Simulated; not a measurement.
# Relaxing iridium (omega (AlB2-type))

Computed with an electronic-structure code, DFT, BLYP, plane waves (420 eV) with PAW, scalar-relativistic. The PAW files were generated under PBE, with cores re-solved for the functional.

k-point mesh 9×9×12, Fermi-Dirac smearing 0.1 eV, no spin polarisation. Cell and atoms relax.

Starting structure:

```yaml
crystal:
  lattice:
    - [4.3081096287, 0.0, 0.0]
    - [-2.1540548143, 3.7309323807, 0.0]
    - [0.0, 0.0, 2.6408712024]
  atoms:
    - { symbol: Ir, position: [0.0, 0.0, 0.0] }
    - { symbol: Ir, position: [0.3333333333, 0.6666666667, 0.5] }
    - { symbol: Ir, position: [0.6666666667, 0.3333333333, 0.5] }
hamiltonian:
  xc: blyp
  pseudopotentials:
    kind: paw
    paw:
      Ir: "pseudopotentials/Ir.paw"
basis:
  ecutwfc: 420
  fft_grid_basis: typed
kpoints:
  mp_grid: { grid: [9, 9, 12], shift: [0, 0, 0] }
magnetization:
  spin_polarized: false
scf:
  occupations: { method: fermi_dirac, width: 0.1 }
relax:
  max_steps: 60
  f_tol: 0.01
  cell: {}
```

Q: What cell does the relaxation end in?

A: P6/mmm with a = 4.452 Å, c = 2.755 Å (c/a = 0.619); 15.76 Å³ per atom against 14.15 at the start (11.4 %).

Q: How much energy does the relaxation gain?

A: 172.4 meV per atom.

Path of the relaxation (the plane waves are chosen anew near the end, which can shift the energy a little):

```csv
step,E − E(final) (meV/atom),V (Å³/atom),P (GPa),max force (eV/Å)
0,172.37,14.149,38.20,0.000
1,10.40,16.182,-6.78,0.000
2,1.17,15.843,-1.44,0.000
3,0.70,15.760,-0.01,0.000
4,0.69,15.759,0.01,0.000
5,0.00,15.759,0.05,0.000
6,0.00,15.763,0.00,0.000
7,0.00,15.763,0.00,0.000
```

The BLYP relaxation behind this (3 atoms in its input) needed 10 s of wall time on 2 threads of Intel Xeon 6975P-C (Granite Rapids). The host was shared, so the time is rough. The program was a development build.
